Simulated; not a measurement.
Crystal: Zn, fcc type, 1 atom in the cell.

The calculation used an electronic-structure code, r²SCAN, all-electron LAPW, point nucleus.

k-mesh 15×15×15 Γ-centred; Fermi–Dirac smearing of 0.1 eV; no spin polarisation.

The fit to the energies gives V₀ = 14.297 Å³/atom (a₀ = 3.853 Å), B₀ = 86.9 GPa, B₀′ = 5.18.

(1) What pressure does the program print at V = 14.850 Å³/atom, and how far above the lowest computed point (V = 14.395 Å³/atom) does the energy lie?

Results:

(1) -2.99 GPa and 5.17 meV/atom. All points:

```json
{"V (Å³/atom)": "13.940", "a (Å)": "3.8204", "E − E(min) (meV/atom)": "2.36", "P (GPa)": "2.34"}
{"V (Å³/atom)": "14.395", "a (Å)": "3.8615", "E − E(min) (meV/atom)": "0.00", "P (GPa)": "-0.58"}
{"V (Å³/atom)": "14.850", "a (Å)": "3.9017", "E − E(min) (meV/atom)": "5.17", "P (GPa)": "-2.99"}
{"V (Å³/atom)": "15.304", "a (Å)": "3.9412", "E − E(min) (meV/atom)": "16.54", "P (GPa)": "-4.96"}
{"V (Å³/atom)": "15.759", "a (Å)": "3.9798", "E − E(min) (meV/atom)": "32.98", "P (GPa)": "-6.57"}
```

This cubic structure is a model: it isn't the usual form of the substance at ambient conditions, and such phases are metastable or hypothetical.
